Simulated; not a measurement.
Theory: DFT PBE, scalar-relativistic, plane waves, PAW. Settings: cutoff 420 eV, Γ-centred meshes spaced at most about 0.3 Å⁻¹, and about 0.25 Å⁻¹ or finer for metals (2π included), Gaussian smearing. No spin polarisation.

Temperature and zero-point effects are left out.

Compare these two cells of Lu5F3, each relaxed at this level.

1.

```
Lu F
1.0
    -3.15905    3.15905    8.94758
     3.15905   -3.15905    8.94758
     3.15905    3.15905   -8.94758
Lu F
10 6
Direct
  0.00000 0.00000 0.00000
  0.50000 0.50000 0.00000
  0.50471 0.00471 0.84591
  0.99529 0.84120 0.50000
  0.84120 0.34120 0.84591
  0.65880 0.50471 0.50000
  0.00471 0.15880 0.50000
  0.34120 0.49529 0.50000
  0.49529 0.99529 0.15409
  0.15880 0.65880 0.15409
  0.78864 0.71136 0.50000
  0.21136 0.28864 0.50000
  0.28864 0.78864 0.07728
  0.71136 0.21136 0.92272
  0.75000 0.75000 0.00000
  0.25000 0.25000 0.00000
```

2.

```
Lu F
1.0
     1.71840    0.99212   18.71160
    -1.71840    0.99212   18.71160
     0.00000   -1.98423   18.71160
Lu F
5 3
Direct
  0.38299 0.38299 0.38299
  0.61701 0.61701 0.61701
  0.19576 0.19576 0.19576
  0.80424 0.80424 0.80424
  0.00000 0.00000 0.00000
  0.07265 0.07265 0.07265
  0.92735 0.92735 0.92735
  0.50000 0.50000 0.50000
```

Problem. Which would you expect to be lower, and how large is the difference?

Solution. They are level within the accuracy (4 meV/atom apart, with cell 2 the lower in these runs). Cell 1 has space group I4/mcm (No. 140), 22.3 Å³/atom and no gap on its mesh; cell 2 has space group R-3m (No. 166), 23.9 Å³/atom and no gap. Counting F atoms around Lu (those within 1.25 times the shortest such distance or 1.15 times the sum of covalent radii, 1.27 where that leaves under three; a plus sign parts nearer from farther groups; the shortest distance is added where it exceeds 1.18 times the sum of covalent radii; a slash parts the counts of unlike sites), cell 1 has Lu 2+1/4 and cell 2 has Lu 2 from 4.1 Å/3. In cell 1, Lu on a site of symmetry 4/m has 4 F at 2.26 Å; around Lu on a site of symmetry m lie 2 F at 2.76 Å, 1 F at 3.03 Å and 6 Lu at 3.09–3.31 Å; F on a site of symmetry m2m has 2 Lu at 2.26 Å and 2 Lu at 3.03 Å; 1 more site not described. In cell 2, around Lu on a site of symmetry 3m lie 3 F at 2.37 Å and 9 Lu at 3.42–3.44 Å; around Lu on a second site of symmetry 3m lie 3 F at 2.57 Å; F on a site of symmetry 3m is surrounded by 3 Lu at 2.37 Å, 6 F at 3.44 Å and 7 Lu at 4.08–4.17 Å; 2 more sites not described. Both come from invented guesses.

The k mesh leaves some 4 meV/atom of noise in the energy of each metallic cell. Cells relaxed within their symmetry can be saddle points.
